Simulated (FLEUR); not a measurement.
**PtS: single point with PBE+U**

The system is PtS.

```
Pt S
1.0
     0.00000    2.66755    2.66755
     2.66755    0.00000    2.66755
     2.66755    2.66755    0.00000
Pt S
1 1
Direct
  0.50000 0.50000 0.50000
  0.00000 0.00000 0.00000
```

The cell comes from a database or a generator and needn't be the stable form of this composition.

```json
{
  "Program": "FLEUR MaX-R8.1 (later development tree)",
  "Task": "single point",
  "Functional": "PBE",
  "Potentials or basis": "all-electron",
  "Basis": "FLAPW",
  "Kmax": "5.19 1/bohr",
  "k mesh": "6 × 6 × 6",
  "Occupations": "gaussian, width 0.05 eV",
  "Spin": "collinear spin, ferromagnetic start",
  "Starting moments": "[2.0, 0.0] μB",
  "Hubbard terms": "Pt d U = 2 eV"
}
```

| Property | Result |
| --- | --- |
| Net moment | 0.00 μB per cell |
| Valence electrons inside the program's atomic spheres | Pt 16.62; S 3.38 (radii Pt 2.6, S 1.89 bohr) |

Levels at points of the mesh, in eV from the Fermi level:
Spin up:
```csv
k point,band 8,band 9,band 10,band 11,band 12,band 13,band 14,band 15,band 16,band 17
"(0.00, 0.00, 0.00)",-2.74,-2.44,-2.44,-1.48,-1.48,-1.48,1.29,11.24,11.24,11.24
"(0.00, 0.00, 0.50)",-4.69,-1.83,-1.83,-1.37,2.41,2.41,3.94,6.78,6.78,7.68
"(0.00, 0.50, 0.50)",-2.71,-2.71,-2.01,-1.58,-1.58,-0.74,0.67,8.79,10.37,12.95
```
Spin down:
```csv
k point,band 9,band 10,band 11,band 12,band 13,band 14,band 15,band 16
"(0.00, 0.00, 0.00)",-2.44,-2.44,-1.48,-1.48,-1.48,1.29,11.24,11.24
"(0.00, 0.00, 0.50)",-1.83,-1.83,-1.37,2.41,2.41,3.94,6.78,6.78
"(0.00, 0.50, 0.50)",-2.71,-2.01,-1.58,-1.58,-0.74,0.67,8.79,10.37
```

Eigenvalues of the final occupation matrices:
```csv
site,spin,trace,eigenvalues
atom type 1,1,3.96,0.67 0.67 0.87 0.87 0.87
atom type 1,2,3.96,0.67 0.67 0.87 0.87 0.87
```

Core levels (eV from the Fermi level):
```tsv
atom	levels
1 Pt	1s1/2 -78311.2, 2s1/2 -13742.9, 2p1/2 -13169.5, 2p3/2 -11440.3, 3s1/2 -3224.6, 3p1/2 -2967.7, 3p3/2 -2587.5, 4s1/2 -689.6, 3d3/2 -2160.7, 3d5/2 -2078.7, 4p1/2 -580.6, 4p3/2 -490.1, 4d3/2 -311.9, 4d5/2 -295.1, 4f5/2 -67.6, 4f7/2 -64.1
2 S	1s1/2 -2400.6, 2s1/2 -206.5, 2p1/2 -152.1, 2p3/2 -150.9
```

Run time: 2.7 min on 1 thread of Arm Neoverse V1, on a shared host, peak memory 0.09 GiB.

Caveat: with Gaussian smearing the program prints no entropy term, so the energy of a metal isn't a free energy. The state reached can hang on the start; a lower one may exist.
